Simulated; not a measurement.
Theory: DFT PBE, scalar-relativistic, plane waves, PAW. Cutoff 420 eV, Γ-centred 8×8×8 mesh (8-atom cell), Gaussian smearing of 0.10 eV, no spin polarisation.

Formation energies are uncorrected and count from the elements' standard states at the same level.

Task: Propose a candidate for a tetragonal metal that holds Se and 2 more elements, with a formation energy near −0.32 eV/atom and a density near 7.03 g/cm³, in a cell of 8 atoms. Its symmetry should be I-42m (No. 121).

Result: CdHg3Se4, space group I-42m (No. 121). Cd has 4 Se at 2.69 Å; around Hg on a site of symmetry -4 lie 4 Se at 2.71 Å; around Hg on a site of symmetry -42m lie 4 Se at 2.71 Å; Se has 1 Cd at 2.69 Å and 3 Hg at 2.71 Å.

```
CELL_PARAMETERS angstrom
-3.12190 3.12190 6.24544
3.12190 -3.12190 6.24544
3.12190 3.12190 -6.24544
ATOMIC_POSITIONS crystal
Cd 0.00000 0.00000 0.00000
Hg 0.75000 0.25000 0.50000
Hg 0.50000 0.50000 0.00000
Hg 0.25000 0.75000 0.50000
Se 0.37270 0.37270 0.49691
Se 0.12421 0.62730 0.00000
Se 0.87579 0.87579 0.50309
Se 0.62730 0.12421 0.00000
```

- Volume per atom: 30.43 Å³
- Density: 7.03 g/cm³
- Energy over the elements: −0.32 eV/atom
- Gap on the 8×8×8 mesh of the 8-atom cell: 0 eV (the bands meet within 0.015 eV)

It was reached by relaxing an invented guess, and it needn't be the stable form of this composition. Other answers may fit too; this one was computed.

These runs have no spin–orbit coupling, which can matter for Hg. The reference form of Se is held partly by dispersion forces, which this level lacks. A structure relaxed within its symmetry needn't be a true minimum.

Wall times with 8 atoms in the input, where recorded: PBE single point, 21 s; PBE cell relaxation (2 runs), 1.8 to 7.9 min each. They ran on one thread of Intel Xeon Platinum 8259CL (Skylake/Cascade Lake). Launch command: `dft run input.yaml --threads 1 --pin off --max-ram 2560MiB --backend cpu --events-out ev --progress --plain --runs-dir out`. The times give a sense of scale, and aren't a controlled comparison. The hosts were shared, so the times are rough. The program was a development build.
